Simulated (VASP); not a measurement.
# OC3ClH7 in VASP: relaxation of the atoms with PBE+D3(BJ)

Aim: the relaxation of the atoms of OC3ClH7 with PBE+D3(BJ).

Program: VASP 6.6.1. These are calculated values, not measurements. Logs are shortened: lines on timing, memory, paths and dates and some standing lists are left out, and cuts for length are marked.

### 1 The molecule as given

The cell holds a molecule in a box, 12 atoms: a = 15.189 Å, b = 15.689 Å, c = 16.189 Å, α = 90.00°, β = 90.00°, γ = 90.00°.

### 2 Relaxation of the atoms, PBE+D3(BJ)

INCAR reads:

```
SYSTEM = H7C3ClO
PREC = Accurate ; ENCUT = 400
EDIFF = 1E-7 ; ISMEAR = 0
SIGMA = 0.01 ; LREAL = .FALSE.
LASPH = .TRUE. ; NELM = 100
ALGO = Normal ; ISIF = 2
LWAVE = .FALSE. ; LCHARG = .FALSE.
GGA = PE ; IVDW = 12
IBRION = 2 ; NSW = 120
EDIFFG = -0.03 ; ISYM = 0
```

KPOINTS reads:

```
regular mesh
0
G
  1 1 1
  0 0 0
```

POSCAR reads:

```
H7C3ClO
1.0
   15.1893732381      0.0000000000      0.0000000000
    0.0000000000     15.6893732381      0.0000000000
    0.0000000000      0.0000000000     16.1893732381
O C Cl H
1 3 1 7
Selective dynamics
Direct
    0.5646973735      0.6235944533      0.5528893092  F F F
    0.5552691294      0.5532998357      0.4999714069  T T T
    0.4742737558      0.4991418596      0.5210402174  T T T
    0.4694326487      0.4204812310      0.4666286034  T T T
    0.3734985972      0.3594924869      0.4904510550  T T T
    0.5125103215      0.6583809872      0.5495629452  T T T
    0.6152719980      0.5157937330      0.5079558347  T T T
    0.5516750394      0.5741494129      0.4351641180  T T T
    0.4147082161      0.5372999969      0.5126273346  T T T
    0.4778641769      0.4802657061      0.5858502218  T T T
    0.4648990298      0.4375046511      0.4014753937  T T T
    0.5258997137      0.3788380917      0.4763835600  T T T
```

Potentials or basis: VASP PAW PBE potentials, release 64 (O, C, Cl, H).

Run with:

```
$ cat potpaw_PBE.64/O/POTCAR potpaw_PBE.64/C/POTCAR potpaw_PBE.64/Cl/POTCAR potpaw_PBE.64/H/POTCAR > POTCAR
$ mpirun -np 1 vasp_gam > vasp.out
```

OUTCAR:

```text
SYSTEM = H7C3ClO
   PREC = Accurate
   ENCUT = 400
   EDIFF = 1E-7
   ISMEAR = 0
   LREAL = .FALSE.
   LASPH = .TRUE.
   NELM = 100
   ISIF = 2
   GGA = PE
   IVDW = 12
   IBRION = 2
   NSW = 120
   EDIFFG = -0.03
   ISYM = 0
 IVDW          = 12

 ion  position               nearest neighbor table
   1  0.565  0.624  0.553-   6 0.96   2 1.40
   2  0.555  0.553  0.500-   7 1.09   8 1.10   1 1.40   3 1.53
   3  0.474  0.499  0.521-  10 1.09   9 1.09   4 1.52   2 1.53
   4  0.469  0.420  0.467-  12 1.09  11 1.09   3 1.52   5 1.79
   5  0.373  0.359  0.490-   4 1.79
   6  0.513  0.658  0.550-   1 0.96
   7  0.615  0.516  0.508-   2 1.09
   8  0.552  0.574  0.435-   2 1.10
   9  0.415  0.537  0.513-   3 1.09
  10  0.478  0.480  0.586-   3 1.09
  11  0.465  0.438  0.401-   4 1.09
  12  0.526  0.379  0.476-   4 1.09

IMPORTANT INFORMATION: All symmetrisations will be switched off!
NOSYMM: (Re-)initialisation of all symmetry stuff for point group C_1.

----------------------------------------------------------------------------------------

                                     Primitive cell

  volume of cell :    3858.1178

  direct lattice vectors                    reciprocal lattice vectors
    15.189373238  0.000000000  0.000000000     0.065835501  0.000000000  0.000000000
     0.000000000 15.689373238  0.000000000     0.000000000  0.063737409  0.000000000
     0.000000000  0.000000000 16.189373238     0.000000000  0.000000000  0.061768914

  length of vectors
    15.189373238 15.689373238 16.189373238     0.065835501  0.063737409  0.061768914

  position of ions in fractional coordinates (direct lattice)
     0.564697374  0.623594453  0.552889309
     0.555269129  0.553299836  0.499971407
     0.474273756  0.499141860  0.521040217
     0.469432649  0.420481231  0.466628603
     0.373498597  0.359492487  0.490451055
     0.512510322  0.658380987  0.549562945
     0.615271998  0.515793733  0.507955835
     0.551675039  0.574149413  0.435164118
     0.414708216  0.537299997  0.512627335
     0.477864177  0.480265706  0.585850222
     0.464899030  0.437504651  0.401475394
     0.525899714  0.378838092  0.476383560

  ion indices of the primitive-cell ions
   primitive index   ion index
                 1           1
                 2           2
                 3           3
                 4           4
                 5           5
                 6           6
                 7           7
                 8           8
                 9           9
                10          10
                11          11
                12          12

----------------------------------------------------------------------------------------

 KPOINTS: regular mesh

Automatic generation of k-mesh.
 Grid dimensions read from file:
 generate k-points for:    1    1    1

 Generating k-lattice:

  Cartesian coordinates                     Fractional coordinates (reciprocal lattice)
     0.065835501  0.000000000  0.000000000     1.000000000  0.000000000  0.000000000
     0.000000000  0.063737409  0.000000000     0.000000000  1.000000000  0.000000000
     0.000000000  0.000000000  0.061768914     0.000000000  0.000000000  1.000000000

  Length of vectors
     0.065835501  0.063737409  0.061768914

  Shift w.r.t. Gamma in fractional coordinates (k-lattice)
     0.000000000  0.000000000  0.000000000

 Subroutine IBZKPT returns following result:
 ===========================================

 Found      1 irreducible k-points:

 Following reciprocal coordinates:
            Coordinates               Weight
  0.000000  0.000000  0.000000      1.000000
   k-points           NKPTS =      1   k-points in BZ     NKDIM =      1   number of bands    NBANDS=     23
   number of dos      NEDOS =    301   number of ions     NIONS =     12
   total plane-waves  NPLWV = ******
   dimension x,y,z NGX =   100 NGY =  108 NGZ =  108
   dimension x,y,z NGXF=   200 NGYF=  216 NGZF=  216
   ions per type =               1   3   1   7
   NGX,Y,Z   is equivalent  to a cutoff of  10.94, 11.44, 11.09 a.u.
   NGXF,Y,Z  is equivalent  to a cutoff of  21.89, 22.89, 22.18 a.u.
 SYSTEM =  H7C3ClO
   PREC   = accura    normal or accurate (medium, high low for compatibility)
   ISTART =      0    job   : 0-new  1-cont  2-samecut
   ICHARG =      2    charge: 1-file 2-atom 10-const
   ISPIN  =      1    spin polarized calculation?
   LNONCOLLINEAR =      F non collinear calculations
   LSORBIT =      F    spin-orbit coupling
   LASPH  =      T    aspherical Exc in radial PAW
   ENCUT  =  400.0 eV  29.40 Ry    5.42 a.u.  24.77 25.59 26.40*2*pi/ulx,y,z
   NELM   =    100;   NELMIN=  2; NELMDL= -5     # of ELM steps
   EDIFF  = 0.1E-06   stopping-criterion for ELM
   LREAL  =      F    real-space projection
   EDIFFG = -.3E-01   stopping-criterion for IOM
   NSW    =    120    number of steps for IOM
   IBRION =      2    ionic relax: 0-MD 1-quasi-New 2-CG
   NFREE  =      1    steps in history (QN), initial steepest desc. (CG)
   ISIF   =      2    stress and relaxation
   ISYM   =      0    0-nonsym 1-usesym 2-fastsym
   POTIM  = 0.5000    time-step for ionic-motion
   TEBEG  =    0.0;   TEEND  =   0.0 temperature during run
   PSTRESS=    0.0 pullay stress
   NELECT =      32.0000    total number of electrons
   NUPDOWN=      -1.0000    fix difference up-down
   EMIN   =  10.00;   EMAX   =-10.00  energy-range for DOS
   EFERMI =   0.00;   METHOD = LEGACY
   ISMEAR =     0;   SIGMA  =   0.01  broadening in eV -4-tet -1-fermi 0-gaus
   EFERMI_NEDOS =   21; number of points for ismear=-14 and -15
   IALGO  =     38    algorithm
   IMIX   =      4    mixing-type and parameters
     AMIX     =   0.40;   BMIX     =  1.00
     AMIX_MAG =   1.60;   BMIX_MAG =  1.00
  volume/ion in A,a.u.               =     321.51      2169.66
  Fermi-wavevector in a.u.,A,eV,Ry     =   0.331385  0.626227  1.494139  0.109816
  Thomas-Fermi vector in A             =   1.227497
   LORBIT       =      0    0 simple, 1 ext, 2 COOP (PROOUT), +10 PAW based schemes
   GGA     = PE    functional components
   LHFCALC =     F    Hartree Fock is set to
   AEXX    =    0.0000 exact exchange contribution
   IVDW    =    12    specifies the selected vdW correction
   LEPSILON=     F    determine dielectric tensor
   LRPA    =     F    only Hartree local field effects (RPA)
 conjugate gradient relaxation of ions
 non-spin polarized calculation
 Gauss-broadening in eV      SIGMA  =   0.01
  energy-cutoff  :      400.00
  volume of cell :     3858.12
 maximum number of plane-waves:     35062
 NGX is ok and might be reduce to    98
   NGX = 49   NGY = 51   NGZ = 53

--------------------------------------- Ionic step        1  -------------------------------------------

 number of electron      32.0000008 magnetization

 Free energy of the ion-electron system (eV)
  ---------------------------------------------------
  ext. energy  EPLUGINS =         0.00000000
  ---------------------------------------------------
  free energy    TOTEN  =       -61.88301786 eV

  energy without entropy =      -61.88301786  energy(sigma->0) =      -61.88301786

------------------------ aborting loop because EDIFF is reached ----------------------------------------

 Edisp (eV)   -0.24077

 E8    (eV) :    -0.0696

  FORCE on cell =-STRESS in cart. coord.  units (eV):
  Direction    XX          YY          ZZ          XY          YZ          ZX
  --------------------------------------------------------------------------------------
  -------------------------------------------------------------------------------------
  Total      -0.32666     0.24203    -0.19152    -0.15554     0.58430     0.20698
  in kB      -0.13565     0.10051    -0.07953    -0.06459     0.24265     0.08595
  external pressure =       -0.04 kB  Pullay stress =        0.00 kB
[... 127 lines left out ...]
  FREE ENERGIE OF THE ION-ELECTRON SYSTEM (eV)
  ---------------------------------------------------
  free  energy   TOTEN  =       -62.1376919060 eV

  energy  without entropy=      -62.1376919060  energy(sigma->0) =      -62.13769191

[... ionic steps 4 to 22 ...]

--------------------------------------- Ionic step       23  -------------------------------------------

 number of electron      32.0000010 magnetization

------------------------ aborting loop because EDIFF is reached ----------------------------------------

 Edisp (eV)   -0.23943

 E8    (eV) :    -0.0692
[... 89 lines left out ...]
  energy  without entropy=      -62.1495691180  energy(sigma->0) =      -62.14956912

--------------------------------------- Ionic step       25  -------------------------------------------

 number of electron      32.0000010 magnetization

 Free energy of the ion-electron system (eV)
  ---------------------------------------------------
  ext. energy  EPLUGINS =         0.00000000
  ---------------------------------------------------
  free energy    TOTEN  =       -61.91024137 eV

  energy without entropy =      -61.91024137  energy(sigma->0) =      -61.91024137

 E-fermi :  -6.2714     XC(G=0):  -0.4748

 val. band max:       -6.3373815919   @ k =   0.0000   0.0000   0.0000
 cond. band min:      -0.7322449436   @ k =   0.0000   0.0000   0.0000
 fundamental gap:      5.6051366483
 Fermi energy:        -6.2714361590

 k-point     1 :       0.0000    0.0000    0.0000
  band No.  band energies     occupation
      1     -25.5841      2.00000
      2     -21.4044      2.00000
      3     -19.1215      2.00000
      4     -16.4071      2.00000
      5     -14.9662      2.00000
      6     -12.6689      2.00000
[... 15 lines left out ...]
     22       0.2957      0.00000
[... 42 lines left out ...]
  FREE ENERGIE OF THE ION-ELECTRON SYSTEM (eV)
  ---------------------------------------------------
  free  energy   TOTEN  =       -62.1496612166 eV

  energy  without entropy=      -62.1496612166  energy(sigma->0) =      -62.14966122

 reached required accuracy - stopping structural energy minimisation
```

Run time: 47 min. Hardware: 1 thread of Intel Xeon Platinum 8559C (Emerald Rapids), shared host; peak memory 1.8 GiB.

Results:

```
Free energy                     : -62.1497 eV
Energy gained by relaxing       : 2.2 meV/atom
Ionic steps                     : 25
Gap between the frontier levels : 5.61 eV
Dispersion energy per atom      : -0.020 eV
```

Step by step:
```tsv
step	energy change (eV)	largest force (eV/Å)	pressure (GPa)
1	0.0000	0.8706	0.00
2	0.0309	1.7050	-0.06
3	-0.0139	0.6332	-0.03
4	-0.0177	0.4595	-0.05
5	-0.0180	0.4875	-0.04
6	-0.0210	0.3324	-0.05
7	-0.0211	0.3096	-0.06
8	-0.0227	0.2498	-0.06
9	-0.0228	0.2435	-0.06
10	-0.0238	0.1745	-0.05
11	-0.0239	0.1600	-0.05
12	-0.0243	0.1367	-0.05
13	-0.0243	0.1303	-0.05
14	-0.0247	0.1129	-0.05
15	-0.0248	0.0979	-0.05
16	-0.0250	0.0929	-0.06
17	-0.0252	0.0791	-0.06
18	-0.0252	0.0765	-0.06
19	-0.0253	0.0667	-0.06
20	-0.0255	0.0784	-0.06
21	-0.0256	0.0714	-0.06
22	-0.0257	0.0615	-0.06
23	-0.0258	0.0662	-0.06
24	-0.0258	0.0496	-0.06
25	-0.0259	0.0375	-0.06
```

Final structure:
```yaml
crystal:
  lattice:
    - [15.18937, 0.00000, 0.00000]
    - [0.00000, 15.68937, 0.00000]
    - [0.00000, 0.00000, 16.18937]
  atoms:
    - { symbol: O, position: [0.56470, 0.62359, 0.55289] }
    - { symbol: C, position: [0.55475, 0.55208, 0.49896] }
    - { symbol: C, position: [0.47414, 0.49820, 0.52052] }
    - { symbol: C, position: [0.46826, 0.41938, 0.46646] }
    - { symbol: Cl, position: [0.37225, 0.35679, 0.48932] }
    - { symbol: H, position: [0.51207, 0.65872, 0.54844] }
    - { symbol: H, position: [0.61543, 0.51456, 0.50664] }
    - { symbol: H, position: [0.55178, 0.57281, 0.43362] }
    - { symbol: H, position: [0.41404, 0.53678, 0.51263] }
    - { symbol: H, position: [0.47767, 0.47984, 0.58604] }
    - { symbol: H, position: [0.46411, 0.43595, 0.40069] }
    - { symbol: H, position: [0.52520, 0.37737, 0.47570] }
```

Caveat: the cutoff is under 1.25 times the usual one of these potentials, so pressure, stress and relaxed cells hold a basis-set (Pulay) error. A hybrid or GW would open this gap; PBE tends to underestimate it.
